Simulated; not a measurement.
Level of theory: DFT PBE, scalar-relativistic, plane waves, PAW. Several structures of Ca4AlO were relaxed, and the powder pattern of one of them was computed from 10° to 70° in 2θ (λ = 1.5406 Å; lines under 1 % are left out).

Cu Kα1 powder pattern (kinematic, no thermal factors).
2θ (°) (relative intensity): 18.03 (6), 18.17 (2), 25.61 (27), 26.01 (30), 31.58 (100), 31.83 (19), 36.52 (29), 36.82 (84), 41.02 (19), 45.39 (4), 49.04 (7), 49.51 (25), 52.61 (2), 53.50 (10), 56.08 (3), 56.13 (37), 60.22 (4), 62.82 (16), 63.07 (3), 65.94 (3), 66.52 (8), 68.84 (5), 69.22 (18), 69.56 (7)

Problem. Which structure gives it?
A. Space group P-6m2 (No. 187), hexagonal, a = 8.643 Å, c = 3.342 Å. Around Ca on a site of symmetry -6m2 lie 2 Ca at 3.34 Å and 6 Ca at 3.57 Å; Al has 2 Al at 3.34 Å; O is surrounded by 6 Ca at 2.48 Å; 1 more site not described.
B. Space group I422 (No. 97), tetragonal, a = 6.953 Å, c = 6.846 Å. Ca is surrounded by 2 Al at 3.05 Å, 2 O at 3.05 Å and 7 Ca at 3.57–3.78 Å; Al has 8 Ca at 3.05 Å and 2 O at 3.42 Å; O is surrounded by 8 Ca at 3.05 Å and 2 Al at 3.42 Å.
C. Space group P4/mmm (No. 123), tetragonal, a = 4.457 Å, c = 9.251 Å. Ca on a site of symmetry 4mm is surrounded by 1 O at 2.98 Å, 1 Ca at 3.30 Å, 4 Al at 3.56 Å and 4 Ca at 3.72 Å; Al has 8 Ca at 3.56 Å; around O lie 4 Ca at 2.23 Å and 2 Ca at 2.98 Å; 1 more site not described.

Solution. B. Its strongest line, at 2θ = 31.58°, has d = λ/(2 sin θ) = 2.831 Å and is the (2 1 1) reflection of the conventional I422 cell with a = 6.953 Å, c = 6.846 Å. The others have their strongest lines at 11.8° (A); 29.9° (C).

The cells needn't be stable.
